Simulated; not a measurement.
SrTe (CsCl type), relaxed with r2SCAN in a plane-wave code. The symmetry is Pm-3m (No. 221, cubic); a = 4.079 Å in the conventional setting, 33.93 Å³ an atom. Sr has 8 Te at 3.53 Å; Te has 8 Sr at 3.53 Å.

The axes x, y and z are those of this cell:
```
CELL_PARAMETERS angstrom
4.07897 0.00000 0.00000
0.00000 4.07897 0.00000
0.00000 0.00000 4.07897
ATOMIC_POSITIONS crystal
Sr 0.00000 0.00000 0.00000
Te 0.50000 0.50000 0.50000
```

Unstrained: PBE gives a direct gap of 0.472 eV at M. With r2SCAN the gap is 0.908 eV and direct, at M. With HSE06 the gap is 1.082 eV and direct, at M. Meshes: PBE 6×6×6, r2SCAN 6×6×6, HSE06 4×4×4. Strains are changes of length per length. After each strain the atoms were relaxed again with r2SCAN in this cell and within any symmetry left, so distortions that break it or need a larger cell weren't tested; points keep the names that they have in the unstrained zone. Note: simulated data, non-magnetic, for a generated structure that need not be the stable one.

**Question.** Estimate what uniaxial +2.16 % along [111], other directions held does to the gap.

**Answer.** PBE: the gap goes from 0.472 to 0.509 eV (+0.037 eV). r2SCAN: the gap goes from 0.908 to 0.944 eV (+0.036 eV). HSE06: the gap goes from 1.082 to 1.117 eV (+0.035 eV). The r2SCAN energy rises by 2.0 meV an atom.

**Question.** One strain changed the r2SCAN stress by xx -0.70, yy -0.70, zz -0.70, xy +0.38, xz +0.38, yz +0.38 GPa (compression positive) and the gap by +0.084 eV (PBE), +0.083 eV (r2SCAN), +0.084 eV (HSE06). Which kind of strain was it, and roughly how large?

**Answer.** Epitaxial +3.45 % in the plane normal to [111], free normal strain -4.05 %. The pattern of the stress gives the kind; the size needs the stiffness, so it is an estimate.

**Question.** Apply uniaxial +5.6 % along z, other directions held. How far does the gap move, against the unstrained cell?

**Answer.** PBE: the gap goes from 0.472 to 0.296 eV (-0.176 eV). r2SCAN: the gap goes from 0.908 to 0.720 eV (-0.188 eV). HSE06: the gap goes from 1.082 to 0.892 eV (-0.190 eV). The r2SCAN energy rises by 32.6 meV an atom.

Spin-orbit coupling is left out, which matters wherever the heavy atoms make up the band edges.

The meshes of the hybrids are coarse, so their gaps aren't converged to the digits shown.

Time and hardware: 15 timed runs behind this (inputs of 2 atoms) took 1.1 to 27 s of wall time each (median 2.6 s), on 2 to 4 threads of Arm Neoverse V1 (where recorded). Of these: PBE single point (3 runs), 1.1 to 1.3 s each on 4 threads; PBE band structure, 1.9 s on 2 threads; r2SCAN single point (4 runs), 2.3 to 2.6 s each on 2 to 4 threads; PBE relaxation, 4.2 s on 2 threads; r2SCAN relaxation, 5.1 s on 2 threads; HSE06 single point (4 runs), 17 to 27 s each on 2 to 4 threads. Launch command of the longest: `dft run input.yaml --threads 2 --pin off --max-ram 2211MiB --backend cpu --events-out ev --progress --plain --runs-dir out`. This isn't a like-for-like benchmark. Some hosts were shared, so the times are rough. The program was a development build.
